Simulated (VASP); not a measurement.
## KH (strained CsCl): one HSE06 single-point calculation in two programs

```
CELL_PARAMETERS angstrom
3.28064 0.00000 0.00000
0.00000 3.28064 0.00000
0.00000 0.00000 3.28064
ATOMIC_POSITIONS crystal
K 0.00000 0.00000 0.00000
H 0.50000 0.50000 0.50000
```

The two codes use different PAW datasets and cutoffs. VASP's cell holds 10 valence electrons and the unnamed code's 10. The unnamed code's stress includes a Pulay correction; VASP's doesn't.

Cutoffs: 520 eV in VASP, 420 eV in the unnamed code. k meshes: 6×6×6 and 6×6×6.

```json
{"": "gap between bands v and c", "VASP": "3.31 eV", "unnamed code": "3.31 eV"}
{"": "least direct gap", "VASP": "4.65 eV", "unnamed code": "4.66 eV"}
{"": "pressure", "VASP": "2.0 GPa", "unnamed code": "2.0 GPa"}
```

Band v is the last that the valence electrons fill when counted band by band, and c is the next. Levels in eV from the top of v, the unnamed code:

| point | v−1 | v | c | c+1 |
| --- | --- | --- | --- | --- |
| Γ | -14.63 | -3.98 | 6.03 | 6.03 |
| X | -14.55 | -1.71 | 3.31 | 7.06 |
| M | -14.47 | -1.85 | 6.67 | 7.33 |
| R | -15.24 | 0.00 | 4.66 | 4.66 |

VASP:

```csv
point,v−1,v,c,c+1
Γ,-14.67,-3.99,6.02,6.02
X,-14.58,-1.72,3.31,7.05
M,-14.50,-1.84,6.67,7.34
R,-15.26,0.00,4.65,4.65
```

Time and hardware: the HSE06 single point behind this (2 atoms in its input) took 4.6 min of wall time on one MPI rank of Intel Xeon Platinum 8488C. The command was `mpirun -np 1 vasp_std`. The host was shared, so the time is rough.
